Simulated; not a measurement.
Cd3CuO: competing structures

Method: DFT PBE, scalar-relativistic, plane waves, PAW. All cells share a 420 eV cutoff and Γ-centred k meshes spaced at most about 0.3 Å⁻¹ (about 0.25 or finer for metals, 2π included). No spin polarisation.

Energies over the elements count from the elements' standard structures at the same level (O₂ as a molecule), with no fitted energy shifts.

All energies are static (0 K, no zero-point motion). Larger cells and other orderings weren't all tried, so the list isn't exhaustive. The k mesh leaves some 4 meV/atom of noise in the energy of each metallic cell. A magnetic state wasn't ruled out in cells without spin, among them P4/mmm at 17.4 Å³/atom, P4mm, P4/mmm at 19.9 Å³/atom, P4/mmm at 19.0 Å³/atom, P6_3/mmc. No Hubbard U is applied to the 3d shell of Cu.

Invented guesses were relaxed alike, and ends that match in structure were merged. ΔE counts from the first row. Coordination counts Cd or Cu atoms around O (for each partner element, those within 1.25 times its shortest distance or 1.15 times the sum of covalent radii, where it is the nearest in units of that sum or under 1.3; a plus sign parts groups by distance over the sum of covalent radii).

```
#                         reached from  type and space group  atoms  Å³/atom  coordination  ΔE (meV/atom)  gap on mesh (eV)
1  a cell proposed by chemical analogy      P4/mmm (No. 123)      5     17.4           O 6              0              0.00
2                          random cell         P4mm (No. 99)      5     17.1           O 5             12              0.00
3                          random cell      P4/mmm (No. 123)      5     19.9           O 4            109              0.00
4                          random cell      P4/mmm (No. 123)      5     19.0         O 2+4            112              0.00
5               TlVCl3 type (P6_3/mmc)    P6_3/mmc (No. 194)     10     18.1           O 6            114              0.00
```

The lowest: Space group P4/mmm (No. 123), tetragonal, a = 3.257 Å, c = 8.217 Å. Around Cd on a site of symmetry 4mm lie 1 O at 2.55 Å, 4 Cu at 2.78 Å and 5 Cd at 3.12–3.26 Å; Cd on a site of symmetry 4/mmm has 4 O at 2.30 Å; Cu has 8 Cd at 2.78 Å and 4 Cu at 3.26 Å; O is surrounded by 4 Cd at 2.30 Å and 2 Cd at 2.55 Å. Its energy over the elements is −0.26 eV/atom. It lies below the elements, which doesn't yet make it stable against other compounds or structures. An observed structure of this formula, if there is one, may be missing.

```
Cd Cu O
1.0
     3.25655    0.00000    0.00000
     0.00000    3.25655    0.00000
     0.00000    0.00000    8.21730
Cd Cu O
3 1 1
Direct
  0.50000 0.50000 0.68968
  0.50000 0.50000 0.31032
  0.00000 0.00000 0.00000
  0.00000 0.00000 0.50000
  0.50000 0.50000 0.00000
```

The second: Space group P4mm (No. 99), tetragonal, a = 3.140 Å, c = 8.697 Å. Cd on its first site has 1 O at 2.22 Å and 8 Cd at 3.10–3.14 Å; Cd on its second site has 4 O at 2.37 Å, 4 Cu at 2.89 Å, 4 Cd at 3.14 Å and 1 Cd at 3.50 Å; Cu is surrounded by 1 O at 2.67 Å, 8 Cd at 2.77–2.89 Å and 4 Cu at 3.14 Å; around O lie 1 Cd at 2.22 Å, 4 Cd at 2.37 Å and 1 Cu at 2.67 Å; 1 more site not described. Counting Cd or Cu atoms around O, the first has O 6 and the second has O 5. Cells relaxed within their symmetry can be saddle points.

```
CELL_PARAMETERS angstrom
3.13960 0.00000 0.00000
0.00000 3.13960 0.00000
0.00000 0.00000 8.69727
ATOMIC_POSITIONS crystal
Cd 0.50000 0.50000 0.41578
Cd 0.00000 0.00000 0.06585
Cd 0.00000 0.00000 0.66378
Cu 0.50000 0.50000 0.85377
O 0.50000 0.50000 0.16101
```

Some candidate types were left out of the draw beforehand, so a known form may be missing.
